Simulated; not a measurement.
**AlGaN2: from a guess to a relaxed structure**

These are results of DFT PBE, scalar-relativistic, plane waves, PAW, not measurements. Cutoff 420 eV, Gaussian smearing, Γ-centred meshes. Cell and atoms relax first on a coarse mesh, the cell is then made exact in the group found at 0.06 to 0.08 Å, and last on a converged mesh; the steps can't lower the symmetry of their start. No spin polarisation.

The guess for AlGaN2 was proposed by analogy with related compounds (I-42d, No. 122). Its size is a guess.

Space group I-42d (No. 122). a = 4.544 Å, b = 4.544 Å, c = 9.067 Å, α = 90.00°, β = 90.00°, γ = 90.00°
| atom | site | symmetry | x | y | z |
| --- | --- | --- | --- | --- | --- |
| Al | 4a | -4.. | 0.0000 | 0.0000 | 0.0000 |
| Ga | 4b | -4.. | 0.5000 | 0.0000 | 0.2500 |
| N | 8d | .2. | 0.7600 | 0.2500 | 0.1250 |

The zero of energy is the elements' standard structures at the same level (N₂ as a molecule); no fitted shifts are applied.

Q: Which structure results?

A: The symmetry stays I-42d (No. 122). The end has the chalcopyrite type. The volume per atom shrinks by 4.3 %, from 11.7 to 11.2 Å³. The shortest distance goes from 1.94 Å (Al–N) to 1.90 Å (Al–N). Conventional cell: a = 4.473 Å, c = 8.955 Å. Al is surrounded by 4 N at 1.90 Å; around Ga lie 4 N at 1.97 Å; N is surrounded by 2 Al at 1.90 Å and 2 Ga at 1.97 Å.

```
Al Ga N
1.0
    -2.23630    2.23630    4.47735
     2.23630   -2.23630    4.47735
     2.23630    2.23630   -4.47735
Al Ga N
2 2 4
Direct
  0.00000 0.00000 0.00000
  0.75000 0.25000 0.50000
  0.25000 0.75000 0.50000
  0.50000 0.50000 0.00000
  0.37500 0.88849 0.01349
  0.87500 0.36151 0.98651
  0.63849 0.62500 0.51349
  0.11151 0.12500 0.48651
```

Q: Give its energy and gap.

A: The energy over the elements is −0.892 eV/atom and the gap on the 8×8×8 mesh of the 8-atom cell is 2.71 eV.

Whether it is stable depends on the other phases of the system, which aren't compared here.

The last run used Gaussian smearing of 0.02 eV. Kohn–Sham gaps at this level usually fall short of measured ones. A structure relaxed within its symmetry needn't be a true minimum.

Of two of the runs behind this (PBE cell relaxation; inputs of 8 atoms), the shorter took 30 s of wall time and the longer 85 s, on one thread of Intel Xeon at 2.5 GHz (Skylake/Cascade Lake). Launch command: `dft run input.yaml --threads 1 --pin off --max-ram 2560MiB --backend cpu --events-out ev --progress --plain --runs-dir out`. The hosts were shared, so the times are rough. The program was a development build.
